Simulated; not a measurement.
Theory: DFT PBE, scalar-relativistic, plane waves, PAW. All cells share a 420 eV cutoff and Γ-centred k meshes spaced at most about 0.3 Å⁻¹ (about 0.25 or finer for metals, 2π included). No spin polarisation.

These are static total energies at zero pressure.

Two relaxed structures of Sn₃Te₂:

A.

```xyz
10
Lattice="4.0167 0.0000 0.0000 0.0000 4.0167 0.0000 0.0000 0.0000 18.5684" Properties=species:S:1:pos:R:3 pbc="T T T"
Sn    2.0084    2.0084    1.8848
Sn    2.0084    2.0084    5.7333
Sn    2.0084    2.0084    9.2842
Sn    2.0084    2.0084   12.8351
Sn    2.0084    2.0084   16.6835
Sn    0.0000    0.0000    0.0000
Te    0.0000    0.0000    3.3166
Te    0.0000    0.0000    7.2775
Te    0.0000    0.0000   11.2909
Te    0.0000    0.0000   15.2517
```

B.

```xyz
5
Lattice="2.1674 1.2513 9.6638 -2.1674 1.2513 9.6638 0.0000 -2.5027 9.6638" Properties=species:S:1:pos:R:3 pbc="T T T"
Sn    0.0000    0.0000   23.2230
Sn    0.0000    0.0000    5.7683
Sn    0.0000    0.0000    0.0000
Te    0.0000    0.0000   11.6123
Te    0.0000    0.0000   17.3790
```

Question: Which form is favoured at zero pressure, and by what margin per atom?

Answer: B is lower, by 61 meV/atom. A has space group P4/mmm (No. 123), 30.0 Å³/atom and no gap on its mesh; B has the anti-tetradymite type, space group R-3m (No. 166), 31.5 Å³/atom and no gap. Counting Te atoms around Sn (those within 1.25 times the shortest such distance or 1.15 times the sum of covalent radii; the shortest distance is added where it is long for a bond; a slash parts the counts of unlike sites), A has Sn 2 from 3.3 Å/4/4+4/8 from 3.5 Å and B has Sn 3/6. The lower one is the more open, so pressure narrows the difference. Both come from invented guesses. The lowest form computed isn't among them: it has space group P4/nmm (No. 129), 31.4 Å³/atom and lies 29 meV/atom below the best shown.

Spin–orbit coupling, which can matter for Te, is left out. Cells relaxed within their symmetry can be saddle points. Some types were kept out of the candidates beforehand, so the set may lack a known form.

B is favoured over A, probably because it keeps the bonding of rocksalt SnTe. Its layers stack so that the inner Sn has six Te neighbours, while the outer Sn has three Te on one side and Sn on the other. This suits the directional p bonding of Sn and Te. A instead packs some Sn in a CsCl-like manner, with eight neighbours; this is denser, but the Sn–Te contacts from 3.5 Å are weak, and the site with only two Te is largely surrounded by Sn.

With Te counted as Te²⁻, Sn₃Te₂ has more electrons than Sn(II) needs, and these are left in Sn p states. This fits the missing gaps and suggests that the facing Sn layers in B are bonded to each other, unlike the van der Waals gap of true tetradymites. The P4/nmm form has almost B's volume yet lies lower, so openness alone doesn't set the order. Whether any of these forms would survive against separation into SnTe and Sn isn't shown.
